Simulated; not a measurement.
Theory: DFT PBE, scalar-relativistic, plane waves, PAW. Settings: cutoff 420 eV, Γ-centred meshes spaced at most about 0.3 Å⁻¹, and about 0.25 Å⁻¹ or finer for metals (2π included), Gaussian smearing. No spin polarisation.

Temperature and zero-point effects are left out.

**Question.** Which of these relaxed structures of Y3NbO2 is the lowest in energy?
A.

Space group P-4m2 (No. 115). a = 3.795 Å, b = 3.795 Å, c = 8.143 Å, α = 90.00°, β = 90.00°, γ = 90.00°
| atom | site | symmetry | x | y | z |
| --- | --- | --- | --- | --- | --- |
| Y | 1b | -4m2 | 0.5000 | 0.5000 | 0.0000 |
| Y | 2g | 2mm. | 0.0000 | 0.5000 | 0.3480 |
| Nb | 1a | -4m2 | 0.0000 | 0.0000 | 0.0000 |
| O | 2g | 2mm. | 0.0000 | 0.5000 | 0.8113 |

B.

Space group P6/mmm (No. 191). a = 6.552 Å, b = 6.552 Å, c = 2.947 Å, α = 90.00°, β = 90.00°, γ = 120.00°
```json
{"atom": "Y", "site": "3g", "symmetry": "mmm", "x": "0.5000", "y": "0.0000", "z": "0.5000"}
{"atom": "Nb", "site": "1a", "symmetry": "6/mmm", "x": "0.0000", "y": "0.0000", "z": "0.0000"}
{"atom": "O", "site": "2c", "symmetry": "-6m2", "x": "0.3333", "y": "0.6667", "z": "0.0000"}
```

C.

Space group P4/mmm (No. 123). a = 3.009 Å, b = 3.009 Å, c = 11.193 Å, α = 90.00°, β = 90.00°, γ = 90.00°
```csv
atom,site,symmetry,x,y,z
Y,2h,4mm,0.5000,0.5000,0.2196
Y,1d,4/mmm,0.5000,0.5000,0.5000
Nb,1a,4/mmm,0.0000,0.0000,0.0000
O,2g,4mm,0.0000,0.0000,0.3778
```

**Answer.** B. The next of these, C, lies 155 meV/atom higher. Counting O atoms around Nb and Y (those within 1.25 times the shortest such distance or 1.15 times the sum of covalent radii, 1.27 where that leaves under three; a plus sign parts nearer from farther groups; the shortest distance is added where it exceeds 1.18 times the sum of covalent radii; a slash parts the counts of unlike sites): B has Y 4, Nb 6 from 3.8 Å; C has Y 4/8, Nb 2+8 from 4.2 Å; A has Y 4, Nb 4. All come from invented guesses. The lowest form computed isn't among them: it has space group P-3m1 (No. 164), 20.4 Å³/atom and lies 86 meV/atom below the best shown.

A magnetic state wasn't ruled out in cells without spin, among them P6/mmm, P4/mmm, P-4m2. Cells relaxed within their symmetry can be saddle points. Some types were kept out of the candidates beforehand, so the set may lack a known form.
